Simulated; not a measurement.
**SbICl₂F₆ — quadrupolar parameters**

The cell is an entry of the Crystallography Open Database (COD), ions relaxed with PBE at fixed cell.

Space group Cmce (No. 64); a = 10.7510, b = 12.0870, c = 12.9820 Å.

```csv
site,Wyckoff,site symmetry,x,y,z
Sb,8f,m..,0.5000,0.7038,0.9391
I,8e,.2.,0.2500,0.0891,0.2500
Cl,16g,1,0.1615,0.9636,0.3617
F17,8f,m..,0.5000,0.8482,0.9996
F21,16g,1,0.6285,0.6577,0.0304
F29,16g,1,0.6260,0.7566,0.8417
F37,8f,m..,0.5000,0.5658,0.8684
```

One atom of each set is listed; the run and its k-mesh use a cell of 40 atoms with edges of 8.09, 8.09, 12.98 Å.

All values are calculated (DFT, r2SCAN, plane waves and PAW, scalar-relativistic, 500 eV cutoff, Γ-centred 3×3×2 k-points, Fermi–Dirac smearing 0.02 eV), not measured.

Conventions: |V_zz| ≥ |V_yy| ≥ |V_xx|, η = (V_xx − V_yy)/V_zz, C_Q = eQV_zz/h. ν_Q = 3|C_Q|/[2I(2I − 1)].

¹²¹Sb: I = 5/2, Q = -543.0 mb; I-127: I = 5/2, Q = -688.2 mb; ³⁷Cl: I = 3/2, Q = -63.93 mb. Quadrupole moments are those of Pyykkö's year-2017 table.

(1) Give the quadrupolar parameters of the distinct sites.

Results:

(1) 

```
site  atoms                first shell  C_Q (MHz)     η  ν_Q (MHz)
  Sb      4         6 F at 1.90–1.96 Å       53.4  0.35       8.01
   I      4  2 Cl at 2.30 Å, angle 98°       3085  0.20        463
  Cl      8              1 I at 2.30 Å      -64.4  0.22       32.2
```

At I V_zz stands upright on the plane of its two bonds (within 2°). At Cl V_zz points along its bond to I (within 1°).

F has no stable isotope with a ground-state quadrupole moment in the table, so these sites are left out.

The largest force is 0.6 eV/Å, so the atoms aren't at the calculated equilibrium and relaxing them would move these values. Without spin–orbit coupling the gradients at and beside I can be off by some per cent, at some sites by more. With these PAW files V_zz is typically within 2 to 3 % of all-electron values, but misses above 10 % occur on I, Sb.

The run took 87 s of wall time (5.6 min of CPU time) and 5.9 GiB at its peak, on 4 threads of Arm Neoverse V2 (aarch64; 8 cores open to the job, memory cap 8.0 GiB, no GPU), a shared host with a load of 0.7 a core.
